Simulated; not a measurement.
**Zincblende alloy of CdS and HgS (16 of 32 Cd sites exchanged), 64 atoms**

PAW, plane waves. PBEsol relaxation of volume and atoms (shape held) at the single k point (¼, ¼, ¼) without its symmetry partners; single points on the relaxed atoms at the Γ point alone, onto which points of the small cell's zone fold. Arrangement: quasirandom. No spin–orbit coupling unless named.

Relaxed structure:

```yaml
crystal:
  lattice:
    - [11.69966, 0.00000, 0.00000]
    - [0.00000, 11.69966, 0.00000]
    - [0.00000, 0.00000, 11.69966]
  atoms:
    - { symbol: Cd, position: [0.99970, 0.99909, 0.00084] }
    - { symbol: Cd, position: [0.99973, 0.99945, 0.49882] }
    - { symbol: Cd, position: [0.99956, 0.50009, 0.00020] }
    - { symbol: Cd, position: [0.49983, 0.49981, 0.49944] }
    - { symbol: Cd, position: [0.24949, 0.24927, 0.50004] }
    - { symbol: Cd, position: [0.75064, 0.24990, 0.00017] }
    - { symbol: Cd, position: [0.75010, 0.25020, 0.49914] }
    - { symbol: Cd, position: [0.75082, 0.74999, 0.99943] }
    - { symbol: Cd, position: [0.24990, 0.99972, 0.25104] }
    - { symbol: Cd, position: [0.24957, 0.50061, 0.24949] }
    - { symbol: Cd, position: [0.75114, 0.99929, 0.24945] }
    - { symbol: Cd, position: [0.75016, 0.49852, 0.25020] }
    - { symbol: Cd, position: [0.75046, 0.50067, 0.74917] }
    - { symbol: Cd, position: [0.00007, 0.74972, 0.24917] }
    - { symbol: Cd, position: [0.50070, 0.25002, 0.25118] }
    - { symbol: Cd, position: [0.50105, 0.75012, 0.74976] }
    - { symbol: Hg, position: [0.00000, 0.49887, 0.49879] }
    - { symbol: Hg, position: [0.50243, 0.00159, 0.00160] }
    - { symbol: Hg, position: [0.50024, 0.00120, 0.49959] }
    - { symbol: Hg, position: [0.50155, 0.50010, 0.00229] }
    - { symbol: Hg, position: [0.25008, 0.25036, 0.00135] }
    - { symbol: Hg, position: [0.25116, 0.75084, 0.00170] }
    - { symbol: Hg, position: [0.24909, 0.74987, 0.50051] }
    - { symbol: Hg, position: [0.75062, 0.74910, 0.50084] }
    - { symbol: Hg, position: [0.25185, 0.00171, 0.75001] }
    - { symbol: Hg, position: [0.25164, 0.50118, 0.75093] }
    - { symbol: Hg, position: [0.75100, 0.00078, 0.75152] }
    - { symbol: Hg, position: [0.99968, 0.24934, 0.25013] }
    - { symbol: Hg, position: [0.00082, 0.25063, 0.74973] }
    - { symbol: Hg, position: [0.00002, 0.75071, 0.75175] }
    - { symbol: Hg, position: [0.50197, 0.25310, 0.74941] }
    - { symbol: Hg, position: [0.50111, 0.74975, 0.25155] }
    - { symbol: S, position: [0.12460, 0.12223, 0.12460] }
    - { symbol: S, position: [0.12417, 0.12378, 0.62266] }
    - { symbol: S, position: [0.12387, 0.62364, 0.12489] }
    - { symbol: S, position: [0.12336, 0.62393, 0.62469] }
    - { symbol: S, position: [0.62690, 0.12659, 0.12690] }
    - { symbol: S, position: [0.62582, 0.12525, 0.62411] }
    - { symbol: S, position: [0.62720, 0.62541, 0.12544] }
    - { symbol: S, position: [0.62348, 0.62315, 0.62493] }
    - { symbol: S, position: [0.37530, 0.37456, 0.12679] }
    - { symbol: S, position: [0.37387, 0.37433, 0.62249] }
    - { symbol: S, position: [0.37528, 0.87579, 0.12611] }
    - { symbol: S, position: [0.37574, 0.87369, 0.62480] }
    - { symbol: S, position: [0.87424, 0.37513, 0.12402] }
    - { symbol: S, position: [0.87292, 0.37434, 0.62417] }
    - { symbol: S, position: [0.87452, 0.87404, 0.12448] }
    - { symbol: S, position: [0.87544, 0.87529, 0.62407] }
    - { symbol: S, position: [0.37368, 0.12547, 0.37348] }
    - { symbol: S, position: [0.37632, 0.12583, 0.87490] }
    - { symbol: S, position: [0.37422, 0.62306, 0.37424] }
    - { symbol: S, position: [0.37645, 0.62537, 0.87524] }
    - { symbol: S, position: [0.87344, 0.12377, 0.37523] }
    - { symbol: S, position: [0.87582, 0.12485, 0.87680] }
    - { symbol: S, position: [0.87453, 0.62422, 0.37228] }
    - { symbol: S, position: [0.87372, 0.62339, 0.87543] }
    - { symbol: S, position: [0.12620, 0.37389, 0.37367] }
    - { symbol: S, position: [0.12446, 0.37554, 0.87536] }
    - { symbol: S, position: [0.12357, 0.87472, 0.37329] }
    - { symbol: S, position: [0.12501, 0.87570, 0.87540] }
    - { symbol: S, position: [0.62490, 0.37510, 0.37492] }
    - { symbol: S, position: [0.62727, 0.37536, 0.87545] }
    - { symbol: S, position: [0.62609, 0.87534, 0.37456] }
    - { symbol: S, position: [0.62479, 0.87330, 0.87484] }
```

(1) What are the mean bond lengths by pair (pairs within 1.2 times the sum of covalent radii, less contacts 15 % beyond the pair's median; cation–cation pairs of compounds aside; long ionic contacts are cut short by that bound)?

(2) What gap lies between the top filled and the lowest empty level in the single points?

Results:

(1) Cd–S 2.524 ± 0.006 Å (standard deviation, 64 bonds); Hg–S 2.543 ± 0.010 Å (standard deviation, 64 bonds).

(2) HSE06 1.24 eV (42 s on NVIDIA GB300).
